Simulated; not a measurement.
## RuW2: start and end of a relaxation

A trial structure of RuW2 was built thus: species swapped into a database cell of Te2Mo (P6_3/mmc, No. 194), with W on the Te sites and Ru on the Mo sites. Its size is a rough estimate.

start:

Space group P6_3/mmc (No. 194). a = 2.924 Å, b = 2.924 Å, c = 12.010 Å, α = 90.00°, β = 90.00°, γ = 120.00°
```tsv
atom	site	symmetry	x	y	z
Ru	2c	-6m2	0.3333	0.6667	0.2500
W	4f	3m.	0.3333	0.6667	0.6278
```

These are results of an electronic-structure code, DFT PBE, scalar-relativistic, plane waves, PAW, not measurements. Cutoff 420 eV, Gaussian smearing, Γ-centred meshes. Cell and atoms relax first on a coarse mesh, the cell is then made exact in the group found at 0.06 to 0.08 Å, and last on a converged mesh; the steps can't lower the symmetry of their start. No spin polarisation.

end:

Space group P6_3/mmc (No. 194). a = 2.785 Å, b = 2.785 Å, c = 13.831 Å, α = 90.00°, β = 90.00°, γ = 120.00°
```
atom  site  symmetry       x       y       z
  Ru    2c      -6m2  0.3333  0.6667  0.2500
   W    4f       3m. 0.3333  0.6667  0.5890
```

The symmetry stays P6_3/mmc (No. 194). The end has the 2H molybdenite type. The volume per atom grows by 4.5 %, from 14.8 to 15.5 Å³. The shortest distance goes from 2.24 Å (Ru–W) to 2.75 Å (Ru–W). The ratio c/a of the conventional cell changes by a factor of 1.21.

* Volume per atom: 15.49 Å³
* Density: 16.75 g/cm³
* Energy over the elements: +0.21 eV/atom
* Gap on the 12×12×4 mesh of the 6-atom cell: 0 eV (a metal)

Formation energies are uncorrected and refer to the elements' standard structures at the same level. The separate elements lie lower, so it is unstable against them.

The last run used Gaussian smearing of 0.10 eV. These runs have no spin–orbit coupling, which can matter for W. A structure relaxed within its symmetry needn't be a true minimum. Another cell of the same search, in P4/nmm, lies 92 meV/atom lower, so this cell isn't the stable form at this level.

Wall-clock times with 6 atoms in the input, where recorded: PBE single point, 27 s; PBE cell relaxation (3 runs), 1.7 to 4.3 min each. They ran on one thread of Intel Xeon at 2.5 GHz (Skylake/Cascade Lake). Launch command: `dft run input.yaml --threads 1 --pin off --max-ram 2560MiB --backend cpu --events-out ev --progress --plain --runs-dir out`. The times give a sense of scale, and aren't a controlled comparison. The hosts were shared with other jobs. The program was a development build.
